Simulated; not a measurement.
## WBr2, settings compared

The input file (plane waves):

```yaml
crystal:
  lattice:
    - [6.57745679, 0.0, 0.0]
    - [0.0, 6.57745679, 0.0]
    - [0.0, 0.0, 3.7488792]
  atoms:
    - { symbol: W, position: [0.0, 0.0, 0.0] }
    - { symbol: W, position: [0.5, 0.5, 0.5] }
    - { symbol: Br, position: [0.3, 0.3, 0.0] }
    - { symbol: Br, position: [0.2, 0.8, 0.5] }
    - { symbol: Br, position: [0.7, 0.7, 0.0] }
    - { symbol: Br, position: [0.8, 0.2, 0.5] }
  symmetry: { tolerance: 0.0003 }
kpoints:
  mp_grid: { grid: [3, 3, 5], shift: [0, 0, 0] }
magnetization:
  spin_polarized: false
scf:
  occupations: { method: fermi_dirac, width: 0.0207 }
hamiltonian:
  pseudopotentials: { kind: paw }
  xc: pbesol
basis:
  ecutwfc: 420
output:
  forces: true
  stress: true
  eigenvalues: true
```

Run with:

```bash
dft run input.yaml --threads 1 --pin off --max-ram 2560MiB --backend cpu --events-out ev --progress --plain --runs-dir out
```

Origin of the cell: a known structure type with other elements, at an estimated volume, so it need not be a known compound.

Output of this run (shortened):

```
Pseudopotentials: kind: paw
Pseudopotential: W, paw, valence charge 14, recommended cutoff 420 eV (normal), W.paw
Pseudopotential: Br, paw, valence charge 7, recommended cutoff 420 eV (normal), Br.paw
Functional definition: PBEsol
  exchange = pbesol_x
  correlation = pbesol_c
Crystal: 6 atoms, lattice volume = 162.188 Å³
Basis set: ecut = 420 eV, 3161 PW (Γ), exchange–correlation on 90×90×54 points (8 copies of the dense FFT grid, shifted against one another)
Bands: 34, of which v1, the nominal top of the filled ones, is band 28 counted from 1 (27 counted from 0)
Symmetry: 16 space group operations
Space group: P42/mnm (ITA 136), of the structure as read, at distance tolerance 1.6e-3 Å
k-points: 9 of 45
[… 4 lines left out …]
Initial density: superposition of atomic densities (neutral atoms: chi_scale 0, normalization atom), corrected by the library's trained network
Functional: x = pbesol(κ = 0.804, μ = 0.123457), c = pbesol(β = 0.046)
SCF iter   1: F=—  HF=-31455.187036 eV  Δρ=9.73e-3  dr2=1.40e-1
SCF iter   2: F=—  HF=-31455.180703 eV  Δρ=9.47e-3  dr2=1.04e-1  defer=1
SCF iter   3: F=—  HF=-31455.154425 eV  Δρ=2.08e-3  dr2=9.73e-3  defer=1
SCF iter   4: F=—  HF=-31455.152629 eV  Δρ=7.66e-4  dr2=1.41e-3  defer=1
SCF iter   5: F=—  HF=-31455.152309 eV  Δρ=2.99e-4  dr2=1.68e-4  defer=1
SCF iter   6: F=—  HF=-31455.152288 eV  Δρ=5.37e-5  dr2=4.15e-6  defer=1
SCF iter   7: F=—  HF=-31455.152288 eV  Δρ=1.57e-5  dr2=3.81e-7  defer=1
SCF iter   8: F=-31455.152288 eV  HF=-31455.152288 eV  Δρ=4.53e-6  dr2=2.54e-8
SCF 1 converged in 8 iterations: F = -31455.152288 eV  dr2 = 2.54e-8
SCF converged after 8 iterations
Free energy (F): -31455.152288 eV
Harris-Foulkes:  -31455.152288 eV  (|F-HF|=9.71e-9)
Internal energy: -31455.137475 eV  (E = F + TS)
E sigma→0 (E₀):  -31455.144882 eV
Entropy (-TS):   -0.014813 eV (-2.469 meV/atom)
Fermi energy:    8.155608 eV
--- Per-component energies (eV) ---
  E_band       = -575.321970
  E_kinetic    = 1423.921313
  E_local      = -3688.375966  (includes V_loc(G=0)·N_el)
  E_nonlocal   = 292.401034
  E_hartree    = 1290.161327
  E_xc         = -1565.776781
  E_vxc        = -879.309287  (∫ρ·V_xc dr)
  E_paw        = -25686.076404  (= ΣΔE_a)
  E_vpaw       = -304.277759  (= ΣTr[D̂ρ^β])
  E_aug_tail   = -0.000124  (compensation charges beyond the density's cutoff)
  E_ewald      = -3522.204539
  E_core_change = 0.812666  (= ΣΔE_core)
  E_smearing   = -0.014813  (= −TS)
  Σ components = -31455.152288   (vs F -31455.152288, Δ=0.00e0)
--- Forces (eV/Å), atoms counted from 1 ---
  atom   1  W      0.000000    -0.000000     0.000000
  atom   2  W      0.000000     0.000000     0.000000
  atom   3  Br    -0.168556    -0.168556     0.000000
  atom   4  Br     0.168556    -0.168556     0.000000
  atom   5  Br     0.168556     0.168556     0.000000
  atom   6  Br    -0.168556     0.168556     0.000000
  max |Σ_I F_I| component: 2.78e-17 eV/Å
--- Stress (GPa, compression-positive) ---
      -10.689449       0.000000       0.000000
        0.000000     -10.689449       0.000000
        0.000000       0.000000     -10.053284
  P = ⅓ Tr σ = -10.4774 GPa (-104.774 kbar)
```

The same input was run again with these changes:

1. `scf.lower_state_search` default → standard
2. `basis.ecutwfc` 420 → "700 eV"
3. `scf.occupations.width` 0.0207 → default; `scf.occupations.method` fermi_dirac → tetrahedron; `crystal.symmetry` { tolerance: 0.0003 } → { detect: false }; `scf.mixing.preconditioner` default → local_kerker
4. `scf.algorithm` default → direct_min; `scf.occupations.method` fermi_dirac → cold; `scf.occupations.width` 0.0207 → 0.025; `hamiltonian.xc` pbesol → rpbe

```
 run                end  SCF iterations  P (GPa)  max force component (eV/Å)  moment (μB)  ΔE(σ→0) (meV/atom)
base          converged               8   -10.48                       0.169            –                   0
   1          converged               8   -10.48                       0.169            –                0.00
   2          converged               8   -10.48                       0.168            –               -0.93
   3  SCF not converged             100        –                           –            –                   –
   4          converged              12    -5.23                       0.316            –                   –
```

Energies are compared only where functional, datasets, charge and starting cell are the same.

Caveats of the base run: no moments, though an odd count or open d shells may carry them; no spin-orbit coupling, though heavy elements are present; the k mesh is coarse if the cell is a metal.

Run 4: forces of this functional can be a tenth off on datasets made under PBE.

Time of the base run: 3.8 s on 1 thread of Arm Neoverse V2 (shared host), peak memory 0.38 GiB, from the program's own first density.
